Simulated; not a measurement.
## SnGeO2: stable or not

It was reached by relaxing an invented guess, and it needn't be the stable form of this composition.

All numbers below come from DFT PBE, scalar-relativistic, plane waves, PAW. Plane waves to 420 eV, an 8×4×6 mesh through Γ for the 8-atom cell and 0.02 eV Gaussian smearing; no spin polarisation.

Space group Pmn2_1 (No. 31). a = 3.365 Å, b = 9.852 Å, c = 4.325 Å, α = 90.00°, β = 90.00°, γ = 90.00°
```tsv
atom	site	symmetry	x	y	z
Sn	2a	m..	0.0000	0.3829	0.2490
Ge	2a	m..	0.5000	0.1041	0.8149
O	2a	m..	0.5000	0.5234	0.2502
O	2a	m..	0.0000	0.0006	0.6859
```

The zero of energy is the elements' standard structures at the same level (O₂ as a molecule); no fitted shifts are applied. The references include grey tin.

Task: These tests were run: energy against the elements; phonons on a 2×1×2 q mesh; elastic tensor. What do they show?

Result:

| test | result |
| --- | --- |
| energy against the elements | −1.162 eV/atom |
| phonons on a 2×1×2 q mesh | no imaginary mode on the mesh, but the interpolation dips to 43i cm⁻¹ between its points |
| elastic tensor | least eigenvalue 10 GPa |

It fails none of these tests outright. Other phases of the system weren't compared here, so this isn't yet thermodynamic stability. Undecided within the accuracy: phonons on a 2×1×2 q mesh.

No dispersion correction is applied, so the spacing and binding between layers, chains or molecules are poorly described. The run for the phonons used an 8×4×6 k mesh. The run for the elastic tensor used an 8×4×6 k mesh.

Wall time of the runs, where recorded: PBE single point (8 atoms), 3.3 s; PBE cell relaxation (8 atoms), 46 s; PBE phonon run, 13 min; PBE elastic-constant run (8 atoms), 21 min. They ran on 4 threads of Arm Neoverse V2. Launch command: `dft run input.yaml --threads 4 --pin off --max-ram 8192MiB --backend cpu --events-out ev --progress --plain --runs-dir out`. This isn't a like-for-like benchmark. The hosts were shared with other jobs. The program was a development build.
